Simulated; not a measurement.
**Sn started on a Zn site and Zn started on an Al site, 5.26 Å apart at the start in spinel ZnAl2O4, 56 atoms, charge 0**

Method: DFT, PBEsol, PAW, plane waves.

Input file:

```yaml
crystal:
  lattice:
    - [8.090807, 0.000000, 0.000000]
    - [0.000000, 8.090807, 0.000000]
    - [0.000000, 0.000000, 8.090807]
  atoms:
    - { symbol: Sn, position: [0.875143, 0.375964, 0.374003], spin: 0.083 }
    - { symbol: Zn, position: [0.499383, 0.000443, 0.999438], spin: 0.083 }
    - { symbol: Zn, position: [0.375117, 0.874081, 0.375499] }
    - { symbol: Zn, position: [0.375533, 0.372462, 0.876334] }
    - { symbol: Zn, position: [0.124293, 0.116704, 0.125078] }
    - { symbol: Zn, position: [0.873476, 0.872846, 0.878709] }
    - { symbol: Zn, position: [0.620733, 0.626417, 0.126267] }
    - { symbol: Zn, position: [0.621548, 0.126205, 0.627296] }
    - { symbol: Zn, position: [0.124682, 0.625032, 0.623197] }
    - { symbol: O, position: [0.512938, 0.016007, 0.232667], spin: 0.083 }
    - { symbol: O, position: [0.736107, 0.238350, 0.234388], spin: 0.083 }
    - { symbol: O, position: [0.514466, 0.237101, 0.013901], spin: 0.083 }
    - { symbol: O, position: [0.732838, 0.013881, 0.011797], spin: 0.083 }
    - { symbol: O, position: [0.018181, 0.509174, 0.234542], spin: 0.083 }
    - { symbol: O, position: [0.237388, 0.739132, 0.236991] }
    - { symbol: O, position: [0.010006, 0.736802, 0.010546] }
    - { symbol: O, position: [0.234627, 0.514466, 0.013856] }
    - { symbol: O, position: [0.016217, 0.017129, 0.733884] }
    - { symbol: O, position: [0.239459, 0.237639, 0.737207] }
    - { symbol: O, position: [0.012173, 0.233694, 0.513821], spin: 0.083 }
    - { symbol: O, position: [0.231244, 0.016164, 0.516282] }
    - { symbol: O, position: [0.262628, 0.260256, 0.266514] }
    - { symbol: O, position: [0.486231, 0.484273, 0.256686] }
    - { symbol: O, position: [0.484330, 0.263982, 0.482857] }
    - { symbol: O, position: [0.263168, 0.487380, 0.488991] }
    - { symbol: O, position: [0.515677, 0.509697, 0.739428] }
    - { symbol: O, position: [0.736433, 0.735115, 0.737276] }
    - { symbol: O, position: [0.516121, 0.738427, 0.516912] }
    - { symbol: O, position: [0.736029, 0.514812, 0.513274], spin: 0.083 }
    - { symbol: O, position: [0.765751, 0.759951, 0.262750] }
    - { symbol: O, position: [0.983889, 0.982040, 0.264876] }
    - { symbol: O, position: [0.987656, 0.763917, 0.487112] }
    - { symbol: O, position: [0.768238, 0.987239, 0.487538] }
    - { symbol: O, position: [0.764686, 0.262515, 0.767508] }
    - { symbol: O, position: [0.990743, 0.482612, 0.762697] }
    - { symbol: O, position: [0.985638, 0.266116, 0.990399] }
    - { symbol: O, position: [0.766299, 0.483829, 0.985644] }
    - { symbol: O, position: [0.260782, 0.768707, 0.761873] }
    - { symbol: O, position: [0.489353, 0.985425, 0.760904], spin: 0.083 }
    - { symbol: O, position: [0.484132, 0.760918, 0.987014], spin: 0.083 }
    - { symbol: O, position: [0.263312, 0.985282, 0.988728], spin: 0.083 }
    - { symbol: Al, position: [0.749936, 0.252409, 0.001338] }
    - { symbol: Al, position: [0.749674, 0.998549, 0.248979] }
    - { symbol: Al, position: [0.000425, 0.496031, 0.001346] }
    - { symbol: Al, position: [0.249748, 0.751330, 0.998311] }
    - { symbol: Al, position: [0.999591, 0.998340, 0.501779] }
    - { symbol: Al, position: [0.495028, 0.501017, 0.498405] }
    - { symbol: Al, position: [0.247843, 0.254094, 0.500864] }
    - { symbol: Al, position: [0.251612, 0.498432, 0.252456] }
    - { symbol: Al, position: [0.502873, 0.250446, 0.249865] }
    - { symbol: Al, position: [0.752623, 0.749008, 0.503762] }
    - { symbol: Al, position: [0.252445, 0.998285, 0.748904] }
    - { symbol: Al, position: [0.749700, 0.499656, 0.747409] }
    - { symbol: Al, position: [0.002032, 0.750963, 0.250002] }
    - { symbol: Al, position: [0.002809, 0.251911, 0.751956] }
    - { symbol: Al, position: [0.500426, 0.750301, 0.749988] }
  symmetry: { detect: false }
kpoints:
  mp_grid: { grid: [1, 1, 1], shift: [0.25, 0.25, 0.25] }
hamiltonian:
  xc: pbesol
magnetization:
  spin_polarized: true
scf:
  occupations: { method: fermi_dirac, width: 0.01 }
relax:
  f_tol: 0.03
  max_steps: 80
  escape_saddle: false
  adjacent_minimum: "off"
output:
  forces: true
  eigenvalues: true
  populations: true
```

Launch command:

```sh
dft run in.yaml --threads 8 --pin off --max-ram 13300MiB --runs-dir r --events-out ev --progress --plain
```

The program printed, less machine lines and repeats, with […] for rows cut from tables:

```
Pseudopotentials: kind: paw
Functional definition: PBEsol
  exchange = pbesol_x
  correlation = pbesol_c
Crystal: 56 atoms, lattice volume = 529.634 Å³
Basis set: ecut = 420 eV, 10395 PW (Γ), exchange–correlation on 120×120×120 points (8 copies of the dense FFT grid, shifted against one another)
Bands: 230, of which v1, the nominal top of the filled ones, is band 174 counted from 1 (173 counted from 0)
Symmetry: 1 space group operations
k-points: 1
Non-local potential: Sn, projectors of the file, l = 0: 2, l = 1: 2, l = 2: 2, l = 3: 2
Non-local potential: Zn, projectors of the file, l = 0: 2, l = 1: 2, l = 2: 3, l = 3: 1
Non-local potential: O, projectors of the file, l = 0: 2, l = 1: 2, l = 2: 1
Non-local potential: Al, projectors of the file, l = 0: 2, l = 1: 2, l = 2: 1
PAW form: soft (Blöchl's): semilocal exchange-correlation on the pseudo side does not see the compensation charge
PAW frozen core: Sn, regenerated for the run's functional, and the local potential with it (the file was generated under x = pbe(κ = 0.804, μ = 0.2195149727645171), c = pbe(β = 0.06672455060314922))
PAW frozen core: Zn, regenerated for the run's functional, and the local potential with it (the file was generated under x = pbe(κ = 0.804, μ = 0.2195149727645171), c = pbe(β = 0.06672455060314922))
[…]
Initial density: superposition of atomic densities (chi_scale 0.1, normalization cell, long waves kept (reshape's long-wave potential 0.36 eV rms))
Starting moments: Σ|m| = 0.996 μB on 12 of 56 sites
Initial wavefunctions: pseudopotential atomic-orbital guess
Functional: x = pbesol(κ = 0.804, μ = 0.12345679012345678), c = pbesol(β = 0.046)
SCF iter   1: F=—  HF=-58091.893383 eV  |F-HF|=—  |Δ(HF+E_count)|=         —  Δρ=5.85e-2 (↑5.60e-2 ↓5.85e-2)  dr2=5.72e1  dr2_m=9.18e-2  M=0.885 μB ∫|m|=0.949 μB  β_m=0.30  ethr=3.10e-3  ⟨swp⟩=6.0  Hψ=1852  notcnv=0  defer=60
[…]
spin=Collinear: Resta preconditioning applied to the charge; magnetization (m = ρ↑ − ρ↓) channel mixes plain (no charge-response kernel on spin).
SCF iter   2: F=—  HF=-58078.379607 eV  |F-HF|=—  |Δ(HF+E_count)|=    1.35e1  Δρ=3.24e-2 (↑3.08e-2 ↓3.24e-2)  dr2=1.93e1  dr2_m=7.10e-2  M=0.995 μB ∫|m|=1.066 μB  β_m=0.30  ethr=3.10e-3  ⟨swp⟩=2.0  Hψ=816  notcnv=0  defer=98
[…]
Mixer restart at iter 7: flushing history
spin-set hold released at iteration 7 (site moments contracting): the magnetisation degrees of freedom join the quasi-Newton model from the next iteration; the mixer history was flushed
[…]
SCF 1 converged in 12 iterations: F = -58071.751501 eV  dr2 = 5.39e-7
  greatest PAW one-centre occupation: 0.994 electrons in one spin orbital (limit 2), on the Sn atom at site 0 (counted from 0), in its partial waves of l = 2
relax step   1: F+E_penalty+E_count = -58071.75150070 eV  Δ(F+E_penalty+E_count) = +0.000e0 eV  max|allowed force component| = 3.633e0 eV/Å  Δτ_max = 0.0000 Å  (12 SCF iters, dr2 threshold 2.25e-5 eV, accepted)
Initial density: handed on by an earlier stage of this run
Starting moments: Σ|m| = 0.996 μB on 12 of 56 sites; this step starts from the density that it was given
Initial wavefunctions: those handed on with the density
[…]
preconditioner: auto → Resta (q_TF=auto, 2.543 Å⁻¹)  ε∞=4.5  [insulator: Δε(μ)=0.452 eV  Ē_g=15.993 eV  σ=0.010 eV  W_gap=1.00  n_scr=146 (ndim 8)  ℏωp=30.1 eV  f_vac=0.000  D(μ)=0.00/eV (n_scr^D=0)  ε∞_Penn≈4.5]
spin=Collinear: Resta preconditioning applied to the charge; magnetization (m = ρ↑ − ρ↓) channel mixes plain (no charge-response kernel on spin).
[…]
relax step   2: F+E_penalty+E_count = -58073.58349227 eV  Δ(F+E_penalty+E_count) = -1.832e0 eV  max|allowed force component| = 1.792e0 eV/Å  Δτ_max = 0.0791 Å  (6 SCF iters, dr2 threshold 1.00e-4 eV, accepted)
preconditioner: auto → Resta (q_TF=auto, 2.543 Å⁻¹)  ε∞=4.5  [insulator: Δε(μ)=0.462 eV  Ē_g=16.018 eV  σ=0.010 eV  W_gap=1.00  n_scr=146 (ndim 8)  ℏωp=30.1 eV  f_vac=0.000  D(μ)=0.00/eV (n_scr^D=0)  ε∞_Penn≈4.5]
spin=Collinear: Resta preconditioning applied to the charge; magnetization (m = ρ↑ − ρ↓) channel mixes plain (no charge-response kernel on spin).
[…]
SCF 3 converged in 6 iterations: F = -58074.192430 eV  dr2 = 1.64e-5
  greatest PAW one-centre occupation: 0.995 electrons in one spin orbital (limit 2), on the Zn atom at site 1 (counted from 0), in its partial waves of l = 2
relax step   3: F+E_penalty+E_count = -58074.19242968 eV  Δ(F+E_penalty+E_count) = -6.089e-1 eV  max|allowed force component| = 1.686e-1 eV/Å  Δτ_max = 0.1030 Å  (6 SCF iters, dr2 threshold 1.00e-4 eV, accepted)
[…]
preconditioner: auto → Resta (q_TF=auto, 2.543 Å⁻¹)  ε∞=4.5  [insulator: Δε(μ)=0.462 eV  Ē_g=16.024 eV  σ=0.010 eV  W_gap=1.00  n_scr=146 (ndim 8)  ℏωp=30.1 eV  f_vac=0.000  D(μ)=0.00/eV (n_scr^D=0)  ε∞_Penn≈4.5]
spin=Collinear: Resta preconditioning applied to the charge; magnetization (m = ρ↑ − ρ↓) channel mixes plain (no charge-response kernel on spin).
[…]
SCF 4 converged in 6 iterations: F = -58074.209550 eV  dr2 = 9.72e-7
relax step   4: F+E_penalty+E_count = -58074.20954985 eV  Δ(F+E_penalty+E_count) = -1.712e-2 eV  max|allowed force component| = 2.206e-2 eV/Å  Δτ_max = 0.0198 Å  (6 SCF iters, dr2 threshold 1.78e-6 eV, accepted)
[…]
preconditioner: auto → Resta (q_TF=auto, 2.543 Å⁻¹)  ε∞=4.5  [insulator: Δε(μ)=0.463 eV  Ē_g=16.021 eV  σ=0.010 eV  W_gap=1.00  n_scr=146 (ndim 8)  ℏωp=30.1 eV  f_vac=0.000  D(μ)=0.00/eV (n_scr^D=0)  ε∞_Penn≈4.5]
spin=Collinear: Resta preconditioning applied to the charge; magnetization (m = ρ↑ − ρ↓) channel mixes plain (no charge-response kernel on spin).
[…]
SCF iter   3: F=—  HF=-58074.209550 eV  |F-HF|=—  |Δ(HF+E_count)|=   2.75e-8  Δρ=2.03e-6 (↑2.03e-6 ↓1.94e-6)  dr2=1.11e-7  dr2_m=6.15e-10  M=1.000 μB ∫|m|=1.100 μB  β_m=0.62  ethr=1.21e-10  ⟨swp⟩=2.0  Hψ=639  notcnv=0
SCF iter   4: F=-58074.209550 eV  HF=-58074.209550 eV  |F-HF|=7.33e-9  |Δ(HF+E_count)|=   6.21e-9  Δρ=6.49e-7 (↑6.33e-7 ↓6.49e-7)  dr2=6.49e-9  dr2_m=1.23e-11  M=1.000 μB ∫|m|=1.100 μB  ethr=2.88e-11  ⟨swp⟩=3.0  Hψ=1125  notcnv=0
SCF 5 converged in 4 iterations: F = -58074.209550 eV  dr2 = 6.49e-9
relax step   5: F+E_penalty+E_count = -58074.20955023 eV  Δ(F+E_penalty+E_count) = -3.757e-7 eV  max|allowed force component| = 2.199e-2 eV/Å  Δτ_max = 0.0000 Å  (4 SCF iters, accepted)
SCF converged after 4 iterations
Magnetization: 1.0000 μB (174.0000 up, 173.0000 down)
Absolute magnetization: 1.0579 μB (∫|ρ↑−ρ↓|, with the PAW one-centre terms)
Spin contamination: 0.0008 ħ² per cell (⟨S²⟩ above its minimum at these occupations)
Per-site moments (μB) at R_I (Å): [(0.10211231987868848, 0.8331871521585672), (0.00010694235631577221, 0.8489327076479766), (0.0013788908944387637, 0.7887578362112545), (0.0013785286071419693, 0.7887519879405036), (0.0002686320863169375, 0.7845441912514027), (0.00137863723562767, 0.7887105948523128), (0.0002683853209632555, 0.7844758094464445), (0.0002682912681088528, 0.7845334422481053), (0.00057
Free energy (F): -58074.209550 eV
Harris-Foulkes:  -58074.209550 eV  (|F-HF|=7.33e-9)
Internal energy: -58074.209550 eV  (E = F + TS)
E sigma→0 (E₀):  -58074.209550 eV
Fermi energy:    10.875614 eV
--- Per-component energies (eV) ---
  E_band       = 552.607891
  E_kinetic    = 7338.472703
  E_local      = -25268.968366  (includes V_loc(G=0)·N_el)
  E_nonlocal   = 6627.001121
  E_hartree    = 10330.771723
  E_xc         = -4428.647362
  E_vxc        = -4003.511474  (∫ρ·V_xc dr)
  E_paw        = -30143.372510  (= ΣΔE_a)
  E_vpaw       = -4802.005410  (= ΣTr[D̂ρ^β])
  E_aug_tail   = 0.077110  (compensation charges beyond the density's cutoff)
  E_ewald      = -22537.623948
  E_core_change = 8.079978  (= ΣΔE_core)
  E_smearing   = -0.000000  (= −TS)
  E_closure    = -0.000000  (closes the sum)
  Σ components = -58074.209550   (vs F -58074.209550, Δ=0.00e0)
--- Forces (eV/Å), atoms counted from 1 ---
  atom   1  Sn    -0.01187389    -0.01271837    -0.01195391
  atom   2  Zn    -0.00186725    -0.00737818    -0.00562084
  atom   3  Zn    -0.00107970    -0.00044918     0.00098293
  atom   4  Zn    -0.00103666     0.00223183    -0.00101729
  atom   5  Zn    -0.01666996    -0.00637135    -0.00656751
  atom   6  Zn     0.00256720    -0.00119070    -0.00102403
  atom   7  Zn    -0.00598642    -0.01724440    -0.00510806
  atom   8  Zn    -0.00694389    -0.00671297    -0.01605370
  atom   9  Zn    -0.02078667    -0.02172694    -0.02198823
  atom  10  O      0.00011068     0.00080226     0.01082989
  atom  11  O      0.00425432     0.00504643     0.00386211
  atom  12  O      0.00042550     0.01148366     0.00005821
  atom  13  O      0.00972176     0.00059768    -0.00004644
  atom  14  O      0.00554687     0.00588626     0.01846889
  atom  15  O     -0.00278349    -0.00253880    -0.00851438
  atom  16  O      0.00096747     0.00296481    -0.00122854
  atom  17  O      0.00318245     0.00133412    -0.00144713
  atom  18  O      0.00113022    -0.00164469     0.00246677
  atom  19  O     -0.00262773    -0.00834666    -0.00250456
  atom  20  O      0.00665085     0.01846090     0.00549441
  atom  21  O      0.00337937    -0.00147668     0.00221909
  atom  22  O      0.00179348     0.00440011     0.00346874
  atom  23  O     -0.00211127     0.00294435    -0.00722792
  atom  24  O     -0.00205978    -0.00700110     0.00203662
  atom  25  O     -0.01306733    -0.00052711    -0.00078094
  atom  26  O     -0.00061935     0.00170267     0.00296098
  atom  27  O     -0.00834207    -0.00240313    -0.00232520
  atom  28  O     -0.00035908     0.00287139     0.00242296
  atom  29  O      0.01846183     0.00619864     0.00631831
  atom  30  O      0.00489872     0.00239032     0.00453303
  atom  31  O      0.00225103    -0.00290256    -0.00653349
  atom  32  O     -0.00093187    -0.01293145    -0.00079379
  atom  33  O     -0.00687786    -0.00200198     0.00269243
  atom  34  O      0.00519351     0.00427241     0.00190992
  atom  35  O     -0.00054582    -0.00011112    -0.01296048
  atom  36  O      0.00251362    -0.00717239    -0.00310300
  atom  37  O     -0.00762968     0.00238808    -0.00188478
  atom  38  O      0.01679832     0.01834078     0.01823584
  atom  39  O      0.00093832     0.00060544     0.00689127
  atom  40  O      0.00046700     0.00680998     0.00095407
  atom  41  O      0.00551068     0.00170783     0.00170559
  atom  42  Al     0.00459043     0.00516287     0.00666249
  atom  43  Al     0.00545067     0.00572859     0.00603117
  atom  44  Al    -0.00055578    -0.00130534    -0.00566108
  atom  45  Al    -0.01031011    -0.00978619     0.00296203
  atom  46  Al    -0.00081470    -0.00629442    -0.00064947
  atom  47  Al    -0.00634151    -0.00018350    -0.00082050
  atom  48  Al     0.01182649    -0.00004070     0.00297566
  atom  49  Al     0.01054611     0.00340678     0.00053497
  atom  50  Al     0.00618545     0.00514639     0.00527920
  atom  51  Al    -0.00081427     0.01152989     0.00324425
  atom  52  Al    -0.00954268     0.00335573    -0.01031854
  atom  53  Al    -0.00067232     0.00253318     0.01065204
  atom  54  Al     0.00239659     0.01138294     0.00002948
  atom  55  Al     0.00285492    -0.00016572     0.01019633
  atom  56  Al     0.00262554    -0.01106824    -0.01095290
  max |Σ_I F_I| component: 1.18e-5 eV/Å
--- Band table (eV) ---
  k-point 0 ↑: bands = ["-12.4825", "-12.4625", "-12.4623", "-11.9630", "-11.9630", "-11.3084", "-10.7956", "-10.7954", "-10.5584", "-10.2754", "-10.2753", "-10.2299", "-9.8922", "-9.4741", "-9.4740", "-9.3696", "-9.3252", "-9.2538", "-9.2537", "-9.1781", "-9.1410", "-9.0967", "-9.0966", "-9.0160", "-9.0160", "-8.9578", "-8.9577", "-8.9332", "-8.8819", "-8.8819", "-8.7868", "-8.7620", "-8.6018", " …
  k-point 0 ↓: bands = ["-12.3625", "-12.3436", "-12.3434", "-11.8534", "-11.8534", "-11.2374", "-10.7635", "-10.7634", "-10.4993", "-10.2491", "-10.2490", "-10.1887", "-9.8288", "-9.4411", "-9.4410", "-9.3365", "-9.3052", "-9.2047", "-9.2045", "-9.1742", "-9.1245", "-9.0893", "-9.0892", "-8.9989", "-8.9988", "-8.9346", "-8.9346", "-8.9072", "-8.8699", "-8.8699", "-8.7823", "-8.7072", "-8.5935", " …
--- Relaxed structure (5 steps of the walk, 5 accepted, 0 SCFs on fresh bases) ---
  F+E_penalty+E_count = -58074.20955023 eV   max|allowed force component| = 2.199e-2 eV/Å
  atoms:
    - { symbol: Sn, position: [0.8782274791337976, 0.37787003850292733, 0.37832060526941214] }
    - { symbol: Zn, position: [0.4995533393532893, -0.0006841013102835378, 0.9997445326742147] }
    - { symbol: Zn, position: [0.37556359756786944, 0.8751904017516331, 0.3752665891050607] }
    - { symbol: Zn, position: [0.3755676099094102, 0.37474893526504033, 0.8756744545608999] }
    - { symbol: Zn, position: [0.12607302165741874, 0.12303739955694278, 0.12352977139159256] }
    - { symbol: Zn, position: [0.875106669024068, 0.8752008779662916, 0.875686694229039] }
    - { symbol: Zn, position: [0.6233959494738058, 0.6257088409397379, 0.12350429695563225] }
    - { symbol: Zn, position: [0.6234216790797148, 0.1230419429431683, 0.6261721053770413] }
    - { symbol: Zn, position: [0.1249127132576881, 0.6245567166644422, 0.6250488749801179] }
    - { symbol: O, position: [0.5189531267899079, 0.01858614279025821, 0.25389403111411] }
    - { symbol: O, position: [0.7340859878033414, 0.2337064224649516, 0.2342240160803059] }
    - { symbol: O, position: [0.5189590741288765, 0.253413085085785, 0.019096435650484207] }
    - { symbol: O, position: [0.7537627033108681, 0.018594833803983322, 0.019078878449344066] }
    - { symbol: O, position: [0.021034607613395248, 0.5206549993729823, 0.22861232462248485] }
    - { symbol: O, position: [0.23730058259698655, 0.7369181368071013, 0.2353509679198954] }
    - { symbol: O, position: [0.013107446676493691, 0.7346634207654453, 0.012526900342284486] }
    - { symbol: O, position: [0.2350357087844672, 0.5127257740468016, 0.012533493479086546] }
    - { symbol: O, position: [0.013085580875619006, 0.012054059549014878, 0.7351458010759292] }
    - { symbol: O, position: [0.23727165725070826, 0.234869895298322, 0.7374023854327599] }
    - { symbol: O, position: [0.020977965831140404, 0.22814334936015074, 0.5211404661480217] }
    - { symbol: O, position: [0.23500207645154345, 0.012061940344545352, 0.5131974483440223] }
    - { symbol: O, position: [0.26210874568856635, 0.2643558007689734, 0.2648548031429762] }
    - { symbol: O, position: [0.48776353904050584, 0.4868704130266208, 0.2675355865726975] }
    - { symbol: O, position: [0.48774230953325043, 0.26704256381387803, 0.4873777034485713] }
    - { symbol: O, position: [0.2601601289617189, 0.48401986154408094, 0.48450801651185277] }
    - { symbol: O, position: [0.5124220087483092, 0.5127288439988917, 0.7351493084313228] }
    - { symbol: O, position: [0.7352474819395686, 0.7369118090392505, 0.7373895875046904] }
    - { symbol: O, position: [0.5124249879183873, 0.7346482119067164, 0.5132032734461678] }
    - { symbol: O, position: [0.7285057205577958, 0.5206267156089861, 0.5211313562132529] }
    - { symbol: O, position: [0.7647305052155973, 0.761728389743912, 0.2648317723035955] }
    - { symbol: O, position: [0.9872428251055222, 0.9873903466764856, 0.2675211536811455] }
    - { symbol: O, position: [0.9843929576860366, 0.759795979988789, 0.4844981685364363] }
    - { symbol: O, position: [0.7674060682511087, 0.9873725996733611, 0.48735198773255] }
    - { symbol: O, position: [0.7647137976016355, 0.2643572250939741, 0.762242440824529] }
    - { symbol: O, position: [0.9843859829018622, 0.48401148074926453, 0.76028570828545] }
    - { symbol: O, position: [0.9872449882390624, 0.2670503434661173, 0.9878917785466945] }
    - { symbol: O, position: [0.7674214566247461, 0.48688185284426627, 0.987876512156198] }
    - { symbol: O, position: [0.2610264738097014, 0.7606361372317352, 0.7611129926411034] }
    - { symbol: O, position: [0.48070488688816276, 0.9803587126994641, 0.7467163953622779] }
    - { symbol: O, position: [0.4807225748064117, 0.746271088189797, 0.9808212662884387] }
    - { symbol: O, position: [0.24660466635566497, 0.9803385773293092, 0.9808125833315307] }
    - { symbol: Al, position: [0.7486593171544588, 0.2482874553379165, -0.0038033314389740412] }
    - { symbol: Al, position: [0.748646470776208, 0.9956899574688635, 0.24875829399848295] }
    - { symbol: Al, position: [0.0025397310865771807, 0.5021765489600284, -0.006985209569656565] }
    - { symbol: Al, position: [0.25035533909373087, 0.7499669085831907, 0.997391717216677] }
    - { symbol: Al, position: [1.002517347359573, 0.9925380542670426, 0.5026457712690428] }
    - { symbol: Al, position: [0.49289756580262833, 0.5021579844927903, 0.5026618087721905] }
    - { symbol: Al, position: [0.2564889788490505, 0.24609062953607577, 0.5025159500851767] }
    - { symbol: Al, position: [0.25652753232781045, 0.5020238921757307, 0.24656342433444753] }
    - { symbol: Al, position: [0.49607150786843773, 0.24828471643981465, 0.24879579870685575] }
    - { symbol: Al, position: [0.7464600323776365, 0.7561272030197409, 0.5024949674614627] }
    - { symbol: Al, position: [0.2503281376009476, 0.9969069381349007, 0.7504427439827311] }
    - { symbol: Al, position: [0.7464536128116056, 0.5020257976990815, 0.7566359738771536] }
    - { symbol: Al, position: [0.0024114952279503917, 0.7561480031003563, 0.24656059740235248] }
    - { symbol: Al, position: [0.0023856938247229873, 0.24608063283690626, 0.7566471631716944] }
    - { symbol: Al, position: [0.49729955539463555, 0.7499932125844437, 0.7504588625671406] }
--- Löwdin populations: 56 sites ---
  site symbol       q [e]    m [muB]
     0     Sn     12.5860     0.3869
     1     Zn     10.4723     0.0003
[…]
    54     Al      1.8130     0.0034
    55     Al      1.8383     0.0003
  spilling = 0.008175 (of n_electrons = 347.000000)
```

Absolute energies hang on the potentials; compare differences alone.

One k point and one spin start were run, so the state needn't be the lowest, and an added charge can sit in a band of the host.

Time: 35 s of wall time on 8 threads of a Platinum 8259CL processor, on a host shared with other runs; peak host memory 1.8 GiB.

Hardware used: 8 threads of Intel Xeon Platinum 8259CL. The machine was shared with other jobs. The program was a development build.
